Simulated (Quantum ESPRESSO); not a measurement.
# NaF (Villiaumite): modes at Γ and the response to a field, part 4 of 5

Which modes does NaF (Villiaumite) have at the zone centre?

Quantum ESPRESSO 7.5; DFT PBEsol, scalar-relativistic, plane waves, GBRV ultrasoft pseudopotentials.

So far. Step 6 (Zone-centre analysis): The rule moves no optical mode by more than 0.2 cm⁻¹. Step 8 (Modes along a direction of q (1 0 0)): The field moves one mode, from 242 to 401 cm⁻¹; the others stay.

## (10) Zone-centre response, volume × 0.94

It starts from a fresh copy of the ground state of step 9.

The input, ph.in:

```
phonons
&inputph
   prefix = 'x'
   outdir = './tmp'
   fildyn = 's.dyn'
   tr2_ph = 1.0d-18
   epsil = .true.
/
0.000000000000 0.000000000000 0.000000000000
```

On the command line:

```
$ OMP_NUM_THREADS=1 mpirun -n 4 ph.x -nk 4 -in ph.in > ph.out
```

The program printed:

```text
[banners, grids, parts of the stress and lines that vanish by symmetry left out]
[banner, memory and clock lines left out]
Program PHONON v.7.5

     ./tmp/x.save/

     IMPORTANT: XC functional enforced from input :
     Exchange-correlation= PBESOL
                           (   1   4  10   8   0   0   0)
     Any further DFT definition will be discarded
     Please, verify this is what you really want

     G-vector sticks info

     Reading collected, re-writing distributed wavefunctions in ./tmp/

     Number and degeneracy of irreps per q-point
       N         xq(1)         xq(2)         xq(3)   N irreps
       1   0.000000000   0.000000000   0.000000000       2
        3   3

     Calculation of q =    0.0000000   0.0000000   0.0000000

     phonons

     bravais-lattice index     =            2
     lattice parameter (alat)  =       8.6006  a.u.
     unit-cell volume          =     159.0446 (a.u.)^3
     number of atoms/cell      =            2
     number of atomic types    =            2
     kinetic-energy cut-off    =      55.0000  Ry
     charge density cut-off    =     440.0000  Ry
     convergence threshold     =      1.0E-18
     beta                      =       0.7000
     number of iterations used =            4
     Exchange-correlation= PBESOL
                           (   1   4  10   8   0   0   0)

     celldm(1)=    8.60055  celldm(2)=    0.00000  celldm(3)=    0.00000
     celldm(4)=    0.00000  celldm(5)=    0.00000  celldm(6)=    0.00000

     crystal axes: (cart. coord. in units of alat)
               a(1) = ( -0.5000  0.0000  0.5000 )
               a(2) = (  0.0000  0.5000  0.5000 )
               a(3) = ( -0.5000  0.5000  0.0000 )

     reciprocal axes: (cart. coord. in units 2 pi/alat)
               b(1) = ( -1.0000 -1.0000  1.0000 )
               b(2) = (  1.0000  1.0000  1.0000 )
               b(3) = ( -1.0000  1.0000 -1.0000 )

     Atoms inside the unit cell:

     Cartesian axes

     site n.  atom      mass           positions (alat units)
        1  Na     22.9898   tau(    1) = (    0.00000    0.00000    0.00000  )
        2  F      18.9984   tau(    2) = (   -0.50000    0.50000    0.50000  )

     Computing dynamical matrix for
                    q = (   0.0000000   0.0000000   0.0000000 )

     49 Sym.Ops. (with q -> -q+G )

     G cutoff =  824.4144  (  24933 G-vectors)     FFT grid: ( 45, 45, 45)
     G cutoff =  412.2072  (   8801 G-vectors)  smooth grid: ( 30, 30, 30)
     number of k points=    29
                       cart. coord. in units 2pi/alat
        k(    1) = (   0.0000000   0.0000000   0.0000000), wk =   0.0039062
        k(    2) = (  -0.1250000   0.1250000  -0.1250000), wk =   0.0312500
        k(    3) = (  -0.2500000   0.2500000  -0.2500000), wk =   0.0312500
        [... further k-points left out ...]

     PseudoPot. # 1 for Na read from file:
     ./pseudo/Na.upf
     Pseudo is Ultrasoft, Zval =  9.0
     Using radial grid of  819 points,  5 beta functions with:
                l(1) =   0
                l(2) =   0
                l(3) =   1
                l(4) =   1
                l(5) =   2
     Q(r) pseudized with  8 coefficients,  rinner =    1.250   1.250   1.250
                                                       1.250   1.250

     PseudoPot. # 2 for F  read from file:
     ./pseudo/F.upf
     Pseudo is Ultrasoft, Zval =  7.0
     Using radial grid of  799 points,  4 beta functions with:
                l(1) =   0
                l(2) =   0
                l(3) =   1
                l(4) =   1
     Q(r) pseudized with  8 coefficients,  rinner =    0.950   0.950   0.950

     Mode symmetry, O_h (m-3m)  point group:

     Electric field:
     Dielectric constant
     Born effective charges as d Force / d E

     Atomic displacements:
     There are    2 irreducible representations

     Representation     1      3 modes -  To be done

     Representation     2      3 modes -  To be done

     Alpha used in Ewald sum =   2.8000

     Electric Fields Calculation

      iter #   1   av.it.:   5.0
      thresh= 1.000E-02 alpha_mix =  0.700 |ddv_scf|^2 =  5.492E-09

      iter #   2   av.it.:   9.9
      thresh= 7.411E-06 alpha_mix =  0.700 |ddv_scf|^2 =  4.763E-10

      iter #   3   av.it.:   9.1
      thresh= 2.182E-06 alpha_mix =  0.700 |ddv_scf|^2 =  6.546E-12

      iter #   4   av.it.:   9.4
      thresh= 2.559E-07 alpha_mix =  0.700 |ddv_scf|^2 =  3.603E-14

      iter #   5   av.it.:  10.5
      thresh= 1.898E-08 alpha_mix =  0.700 |ddv_scf|^2 =  1.241E-16

      iter #   6   av.it.:  10.4
      thresh= 1.114E-09 alpha_mix =  0.700 |ddv_scf|^2 =  6.697E-19

     End of electric fields calculation

          Dielectric constant in cartesian axis

          (       1.906285775      -0.000000000       0.000000000 )
          (      -0.000000000       1.906285775      -0.000000000 )
          (       0.000000000      -0.000000000       1.906285775 )

          Effective charges (d Force / dE) in cartesian axis without acoustic sum rule applied (asr)

           atom    1  Na    Mean Z*:        1.00550
      Ex  (        1.00550        0.00000        0.00000 )
      Ey  (        0.00000        1.00550       -0.00000 )
      Ez  (        0.00000       -0.00000        1.00550 )
           atom    2  F     Mean Z*:       -1.00065
      Ex  (       -1.00065        0.00000       -0.00000 )
      Ey  (        0.00000       -1.00065        0.00000 )
      Ez  (       -0.00000        0.00000       -1.00065 )

          Effective charges Sum: Mean:        0.00485
              0.00485        0.00000        0.00000
              0.00000        0.00485       -0.00000
              0.00000       -0.00000        0.00485

          Effective charges (d Force / dE) in cartesian axis with asr applied:
           atom    1  Na    Mean Z*:        1.00307
      E*x (        1.00307        0.00000        0.00000 )
      E*y (        0.00000        1.00307       -0.00000 )
      E*z (        0.00000       -0.00000        1.00307 )
           atom    2  F     Mean Z*:       -1.00307
      E*x (       -1.00307       -0.00000       -0.00000 )
      E*y (        0.00000       -1.00307        0.00000 )
      E*z (       -0.00000        0.00000       -1.00307 )

     Representation #   1 modes #   1   2   3

     Self-consistent Calculation

      iter #   1   av.it.:   5.9
      thresh= 1.000E-02 alpha_mix =  0.700 |ddv_scf|^2 =  7.893E-07

      iter #   2   av.it.:  10.5
      thresh= 8.884E-05 alpha_mix =  0.700 |ddv_scf|^2 =  1.194E-09

      iter #   3   av.it.:  10.7
      thresh= 3.456E-06 alpha_mix =  0.700 |ddv_scf|^2 =  3.685E-11

      iter #   4   av.it.:   9.9
      thresh= 6.070E-07 alpha_mix =  0.700 |ddv_scf|^2 =  2.074E-13

      iter #   5   av.it.:  10.4
      thresh= 4.554E-08 alpha_mix =  0.700 |ddv_scf|^2 =  1.158E-15

      iter #   6   av.it.:  10.3
      thresh= 3.403E-09 alpha_mix =  0.700 |ddv_scf|^2 =  8.564E-18

      iter #   7   av.it.:   9.7
      thresh= 2.926E-10 alpha_mix =  0.700 |ddv_scf|^2 =  1.088E-19

     End of self-consistent calculation

     Convergence has been achieved

     Representation #   2 modes #   4   5   6

     Self-consistent Calculation

      iter #   1   av.it.:   6.4
      thresh= 1.000E-02 alpha_mix =  0.700 |ddv_scf|^2 =  1.388E-06

      iter #   2   av.it.:  10.7
      thresh= 1.178E-04 alpha_mix =  0.700 |ddv_scf|^2 =  2.544E-08

      iter #   3   av.it.:  10.9
      thresh= 1.595E-05 alpha_mix =  0.700 |ddv_scf|^2 =  9.890E-11

      iter #   4   av.it.:  10.8
      thresh= 9.945E-07 alpha_mix =  0.700 |ddv_scf|^2 =  3.922E-12

      iter #   5   av.it.:  10.2
      thresh= 1.980E-07 alpha_mix =  0.700 |ddv_scf|^2 =  2.252E-14

      iter #   6   av.it.:  11.3
      thresh= 1.501E-08 alpha_mix =  0.700 |ddv_scf|^2 =  4.763E-17

      iter #   7   av.it.:  10.9
      thresh= 6.902E-10 alpha_mix =  0.700 |ddv_scf|^2 =  3.277E-18

      iter #   8   av.it.:  11.0
      thresh= 1.810E-10 alpha_mix =  0.700 |ddv_scf|^2 =  2.502E-20

     End of self-consistent calculation

     Convergence has been achieved

     Number of q in the star =    1
     List of q in the star:
          1   0.000000000   0.000000000   0.000000000

          Dielectric constant in cartesian axis

          (       1.906285775      -0.000000000       0.000000000 )
          (      -0.000000000       1.906285775      -0.000000000 )
          (       0.000000000      -0.000000000       1.906285775 )

          Effective charges (d Force / dE) in cartesian axis without acoustic sum rule applied (asr)

           atom    1  Na    Mean Z*:        1.00550
      Ex  (        1.00550        0.00000        0.00000 )
      Ey  (        0.00000        1.00550       -0.00000 )
      Ez  (        0.00000       -0.00000        1.00550 )
           atom    2  F     Mean Z*:       -1.00065
      Ex  (       -1.00065        0.00000       -0.00000 )
      Ey  (        0.00000       -1.00065        0.00000 )
      Ez  (       -0.00000        0.00000       -1.00065 )

          Effective charges Sum: Mean:        0.00485
              0.00485        0.00000        0.00000
              0.00000        0.00485       -0.00000
              0.00000       -0.00000        0.00485

          Effective charges (d Force / dE) in cartesian axis with asr applied:
           atom    1  Na    Mean Z*:        1.00307
      E*x (        1.00307        0.00000        0.00000 )
      E*y (        0.00000        1.00307       -0.00000 )
      E*z (        0.00000       -0.00000        1.00307 )
           atom    2  F     Mean Z*:       -1.00307
      E*x (       -1.00307       -0.00000       -0.00000 )
      E*y (        0.00000       -1.00307        0.00000 )
      E*z (       -0.00000        0.00000       -1.00307 )

     Diagonalizing the dynamical matrix

     q = (    0.000000000   0.000000000   0.000000000 )

 **************************************************************************
     freq (    1) =      -0.304302 [THz] =     -10.150410 [cm-1]
     freq (    2) =      -0.304302 [THz] =     -10.150410 [cm-1]
     freq (    3) =      -0.304302 [THz] =     -10.150410 [cm-1]
     freq (    4) =       8.377063 [THz] =     279.428756 [cm-1]
     freq (    5) =       8.377063 [THz] =     279.428756 [cm-1]
     freq (    6) =       8.377063 [THz] =     279.428756 [cm-1]
 **************************************************************************

     Mode symmetry, O_h (m-3m)  point group:

     freq (   1-   3) =        -10.2  [cm-1]   --> T_1u G_15  G_4- I
     freq (   4-   6) =        279.4  [cm-1]   --> T_1u G_15  G_4- I
```

The job ended after 37 s (4 MPI ranks of Arm Neoverse V2, shared host; 2.5 min of CPU time).

Read from the output:

| Quantity | Value |
| --- | --- |
| miss of the charge sum rule | 0.004850 e |
| largest acoustic frequency at the zone centre before the sum rule | -10.15 cm⁻¹ |
| highest optical zone-centre mode (no LO-TO term) | 279.4 cm⁻¹ |
| lowest optical zone-centre mode | 279.4 cm⁻¹ |
| mean high-frequency dielectric constant | 1.906 |
| largest Born charge in size (third of the trace) | 1.006 e |

Born charge (rows field, columns displacement), before the sum rule (e), principal values of the symmetric part by kind of site:

| atom | atoms with these values | low | middle | high | mean |
| --- | --- | --- | --- | --- | --- |
| Na1 | 1 | 1.01 | 1.01 | 1.01 | 1.01 |
| F2 | 1 | -1.00 | -1.00 | -1.00 | -1.00 |

In full for F2:

```
-1.00  0.00  0.00
 0.00 -1.00  0.00
 0.00  0.00 -1.00
```

High-frequency dielectric tensor:

```
1.91 0.00 0.00
0.00 1.91 0.00
0.00 0.00 1.91
```

The highest optical mode without the LO-TO term lies at 279.4 cm⁻¹.

## (11) Ground state, volume × 0.97

The input, scf.in:

```
&control
   calculation = 'scf'
   prefix = 'x'
   outdir = './tmp'
   pseudo_dir = './pseudo'
   tprnfor = .true.
   tstress = .true.
/
&system
   ibrav = 2
   celldm(1) = 8.69109031
   nat = 2
   ntyp = 2
   ecutwfc = 55.0
   ecutrho = 440.0
   occupations = 'fixed'
   nbnd = 10
/
&electrons
   conv_thr = 1.0d-12
   mixing_beta = 0.7
   electron_maxstep = 100
/
ATOMIC_SPECIES
 Na     22.9898  Na.upf
 F      18.9984  F.upf
ATOMIC_POSITIONS crystal
 Na     0.000000000   0.000000000   0.000000000
 F      0.500000000   0.500000000   0.500000000
K_POINTS automatic
 8 8 8 0 0 0
```

On the command line:

```
$ OMP_NUM_THREADS=1 mpirun -n 4 pw.x -nk 4 -in scf.in > scf.out
```

The program printed:

```text
[banners, grids, parts of the stress and lines that vanish by symmetry left out]
[banner, memory and clock lines left out]
Program PWSCF v.7.5

[...]
kinetic-energy cutoff     =      55.0000  Ry
     charge density cutoff     =     440.0000  Ry
     scf convergence threshold =      1.0E-12
[...]
Exchange-correlation= SLA  PW   PSX  PSC
                           (   1   4  10   8   0   0   0)
[...]
48 Sym. Ops., with inversion, found
[...]
number of k points=    29
[...]
End of self-consistent calculation
[...]
highest occupied, lowest unoccupied level (ev):     0.8684    7.1416
!    total energy              =    -143.91539332 Ry
[...]
convergence has been achieved in  11 iterations
[...]
atom    1 type  1   force =     0.00000000   -0.00000000    0.00000000
     atom    2 type  2   force =     0.00000000    0.00000000    0.00000000
     Total force =     0.000000     Total SCF correction =     0.000000
[...]
total   stress  (Ry/bohr**3)                   (kbar)     P=       16.13
[...]
XML data file, charge density, pseudopotentials, collected wavefunctions
```

Wall time 2.9 s (4 MPI ranks); 11 s of CPU time.

Read from the output:

| Item | Value |
| --- | --- |
| volume per atom | 12.16 Å³ |
| pressure | 1.613 GPa |
| gap on the k-mesh | 6.273 eV |

## (12) Zone-centre response, volume × 0.97

It starts from a fresh copy of the ground state of step 11.

ph.in is that of step 10.

On the command line:

```
$ OMP_NUM_THREADS=1 mpirun -n 4 ph.x -nk 4 -in ph.in > ph.out
```

The program printed:

```text
[banners, grids, parts of the stress and lines that vanish by symmetry left out]
[banner, memory and clock lines left out]
Program PHONON v.7.5

[...]
Exchange-correlation= PBESOL
                           (   1   4  10   8   0   0   0)
[...]
kinetic-energy cut-off    =      55.0000  Ry
     charge density cut-off    =     440.0000  Ry
     convergence threshold     =      1.0E-18
[...]
Exchange-correlation= PBESOL
                           (   1   4  10   8   0   0   0)
[...]
q = (   0.0000000   0.0000000   0.0000000 )
     49 Sym.Ops. (with q -> -q+G )
     G cutoff =  841.8631  (  25605 G-vectors)     FFT grid: ( 45, 45, 45)
     G cutoff =  420.9315  (   9185 G-vectors)  smooth grid: ( 30, 30, 30)
     number of k points=    29
[...]
Mode symmetry, O_h (m-3m)  point group:
[...]
Dielectric constant
[...]
End of electric fields calculation
          Dielectric constant in cartesian axis
[...]
Ey  (       -0.00000        1.01046        0.00000 )
      Ez  (       -0.00000        0.00000        1.01046 )
           atom    2  F     Mean Z*:       -1.00563
      Ex  (       -1.00563       -0.00000       -0.00000 )
      Ey  (       -0.00000       -1.00563        0.00000 )
      Ez  (       -0.00000        0.00000       -1.00563 )
          Effective charges Sum: Mean:        0.00482
[...]
Effective charges (d Force / dE) in cartesian axis with asr applied:
           atom    1  Na    Mean Z*:        1.00804
[...]
atom    2  F     Mean Z*:       -1.00804
[...]
q = (    0.000000000   0.000000000   0.000000000 )
[...]
freq (    1) =      -0.307955 [THz] =     -10.272281 [cm-1]
     freq (    2) =      -0.307955 [THz] =     -10.272281 [cm-1]
     freq (    3) =      -0.307955 [THz] =     -10.272281 [cm-1]
     freq (    4) =       7.797582 [THz] =     260.099322 [cm-1]
     freq (    5) =       7.797582 [THz] =     260.099322 [cm-1]
     freq (    6) =       7.797582 [THz] =     260.099322 [cm-1]
[...]
Mode symmetry, O_h (m-3m)  point group:
     freq (   1-   3) =        -10.3  [cm-1]   --> T_1u G_15  G_4- I
     freq (   4-   6) =        260.1  [cm-1]   --> T_1u G_15  G_4- I
```

Run time: 34 s. Hardware: 4 MPI ranks; 2.3 min of CPU time.

Numbers from this step:

```
miss of the charge sum rule                                       : 0.004830 e
largest acoustic frequency at the zone centre before the sum rule : -10.27 cm⁻¹
highest optical zone-centre mode (no LO-TO term)                  : 260.1 cm⁻¹
lowest optical zone-centre mode                                   : 260.1 cm⁻¹
mean high-frequency dielectric constant                           : 1.899
largest Born charge in size (third of the trace)                  : 1.010 e
```

Born charge (rows field, columns displacement), before the sum rule (e), principal values of the symmetric part by kind of site:

| atom | atoms with these values | low | middle | high | mean |
| --- | --- | --- | --- | --- | --- |
| Na1 | 1 | 1.01 | 1.01 | 1.01 | 1.01 |
| F2 | 1 | -1.01 | -1.01 | -1.01 | -1.01 |

In full for F2:

```
-1.01  0.00  0.00
 0.00 -1.01  0.00
 0.00  0.00 -1.01
```

The highest optical mode without the LO-TO term lies at 260.1 cm⁻¹, -19.3 from the run before.

## (13) Self-consistent run for the response, volume × 1.03

scf.in, as its differences from that of step 11:

```diff
@@ -10,3 +10,3 @@
    ibrav = 2
-   celldm(1) = 8.69109031
+   celldm(1) = 8.8667152
    nat = 2
```

On the command line:

```
$ OMP_NUM_THREADS=1 mpirun -n 4 pw.x -nk 4 -in scf.in > scf.out
```

The program printed:

```text
[banners, grids, parts of the stress and lines that vanish by symmetry left out]
[banner, memory and clock lines left out]
Program PWSCF v.7.5

[...]
kinetic-energy cutoff     =      55.0000  Ry
     charge density cutoff     =     440.0000  Ry
     scf convergence threshold =      1.0E-12
[...]
Exchange-correlation= SLA  PW   PSX  PSC
                           (   1   4  10   8   0   0   0)
[...]
48 Sym. Ops., with inversion, found
[...]
number of k points=    29
[...]
End of self-consistent calculation
[...]
highest occupied, lowest unoccupied level (ev):     0.4432    6.4115
!    total energy              =    -143.91544861 Ry
[...]
convergence has been achieved in  11 iterations
[...]
atom    1 type  1   force =     0.00000000    0.00000000    0.00000000
     atom    2 type  2   force =     0.00000000    0.00000000    0.00000000
     Total force =     0.000000     Total SCF correction =     0.000000
[...]
total   stress  (Ry/bohr**3)                   (kbar)     P=      -13.20
[...]
XML data file, charge density, pseudopotentials, collected wavefunctions
```

It took 3.1 s on 4 MPI ranks; 12 s of CPU time.

Numbers from this step:

- volume per atom: 12.91 Å³
- pressure: -1.320 GPa
- gap on the k-mesh: 5.968 eV

## (14) Linear response at Γ, volume × 1.03

It starts from a fresh copy of the ground state of step 13.

ph.in is that of step 12.

On the command line:

```
$ OMP_NUM_THREADS=1 mpirun -n 4 ph.x -nk 4 -in ph.in > ph.out
```

The program printed:

```text
[banners, grids, parts of the stress and lines that vanish by symmetry left out]
[banner, memory and clock lines left out]
Program PHONON v.7.5

[...]
Exchange-correlation= PBESOL
                           (   1   4  10   8   0   0   0)
[...]
kinetic-energy cut-off    =      55.0000  Ry
     charge density cut-off    =     440.0000  Ry
     convergence threshold     =      1.0E-18
[...]
Exchange-correlation= PBESOL
                           (   1   4  10   8   0   0   0)
[...]
q = (   0.0000000   0.0000000   0.0000000 )
     49 Sym.Ops. (with q -> -q+G )
     G cutoff =  876.2307  (  27317 G-vectors)     FFT grid: ( 45, 45, 45)
     G cutoff =  438.1153  (   9577 G-vectors)  smooth grid: ( 30, 30, 30)
     number of k points=    29
[...]
Mode symmetry, O_h (m-3m)  point group:
[...]
Dielectric constant
[...]
End of electric fields calculation
          Dielectric constant in cartesian axis
[...]
Ey  (        0.00000        1.01960       -0.00000 )
      Ez  (        0.00000       -0.00000        1.01960 )
           atom    2  F     Mean Z*:       -1.01485
      Ex  (       -1.01485        0.00000        0.00000 )
      Ey  (       -0.00000       -1.01485       -0.00000 )
      Ez  (        0.00000       -0.00000       -1.01485 )
          Effective charges Sum: Mean:        0.00475
[...]
Effective charges (d Force / dE) in cartesian axis with asr applied:
           atom    1  Na    Mean Z*:        1.01723
[...]
atom    2  F     Mean Z*:       -1.01723
[...]
q = (    0.000000000   0.000000000   0.000000000 )
[...]
freq (    1) =      -0.316866 [THz] =     -10.569516 [cm-1]
     freq (    2) =      -0.316866 [THz] =     -10.569516 [cm-1]
     freq (    3) =      -0.316866 [THz] =     -10.569516 [cm-1]
     freq (    4) =       6.728314 [THz] =     224.432386 [cm-1]
     freq (    5) =       6.728314 [THz] =     224.432386 [cm-1]
     freq (    6) =       6.728314 [THz] =     224.432386 [cm-1]
[...]
Mode symmetry, O_h (m-3m)  point group:
     freq (   1-   3) =        -10.6  [cm-1]   --> T_1u G_15  G_4- I
     freq (   4-   6) =        224.4  [cm-1]   --> T_1u G_15  G_4- I
```

Wall time 36 s (4 MPI ranks).

Read from the output:

| Property | Result |
| --- | --- |
| miss of the charge sum rule | 0.004750 e |
| largest acoustic frequency at the zone centre before the sum rule | -10.57 cm⁻¹ |
| highest optical zone-centre mode (no LO-TO term) | 224.4 cm⁻¹ |
| lowest optical zone-centre mode | 224.4 cm⁻¹ |
| mean high-frequency dielectric constant | 1.884 |
| largest Born charge in size (third of the trace) | 1.020 e |

Born charge (rows field, columns displacement), before the sum rule (e), principal values of the symmetric part by kind of site:

| atom | atoms with these values | low | middle | high | mean |
| --- | --- | --- | --- | --- | --- |
| Na1 | 1 | 1.02 | 1.02 | 1.02 | 1.02 |
| F2 | 1 | -1.01 | -1.01 | -1.01 | -1.01 |

In full for F2:

```
-1.01  0.00  0.00
 0.00 -1.01  0.00
 0.00  0.00 -1.01
```

The highest optical mode without the LO-TO term lies at 224.4 cm⁻¹, -35.7 from the run before.

(Continued in part 5 of 5.)

[Host names and launcher messages were left out of these logs when they were recorded.]

[Logs are printed without paths, hosts, clocks, repeated set-up lines and the standing remarks that a program may print on its own settings, such as how far it seeks lower states.]

[Hosts, paths, dates, database ids (printed as entryN), source tags and the programs' standing remarks are cut or masked in the printed files.]
